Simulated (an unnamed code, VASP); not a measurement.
**GeS2: VASP beside the unnamed code**

```
Ge S
1.0
     0.00000    3.05661    3.05661
     3.05661    0.00000    3.05661
     3.05661    3.05661    0.00000
Ge S
1 2
Direct
  0.00000 0.00000 0.00000
  0.25000 0.25000 0.25000
  0.75000 0.75000 0.75000
```

Measurements of this composition are mostly on another form, of space group No. 14.

Alike in both runs: task single point; functional LDA; k mesh 6 × 6 × 6; occupations gaussian, width 0.05 eV; no spin polarisation.

|  | VASP | unnamed code |
| --- | --- | --- |
| version | VASP 6.6.1 | unnamed code |
| potentials or method | VASP PAW LDA potentials, release 64 (Ge_d, S) | scalar-relativistic, plane waves, PAW |
| plane-wave cutoff (eV) | 520 | 420 |
| valence electrons in the cell | 26 | 26 |

|  | VASP | unnamed code | unnamed code less VASP |
| --- | --- | --- | --- |
| gap on the k mesh at the Fermi level (eV) | none | none | - |
| pressure (GPa) | -1.9 | -1.9 | -0.03 |

A gap of «none» marks a metal or a gap that the smearing closes.

Run times:

- unnamed code: 1.9 s of wall time on 1 thread (processor not recorded), started by `dft run input.yaml --threads 1 --pin off --max-ram 1228MiB --backend cpu --events-out ev --progress --plain --runs-dir out`.

Each run was timed once on a host shared with other jobs, which can slow it. A time includes anything else that the run computed. The unnamed code was a development build.
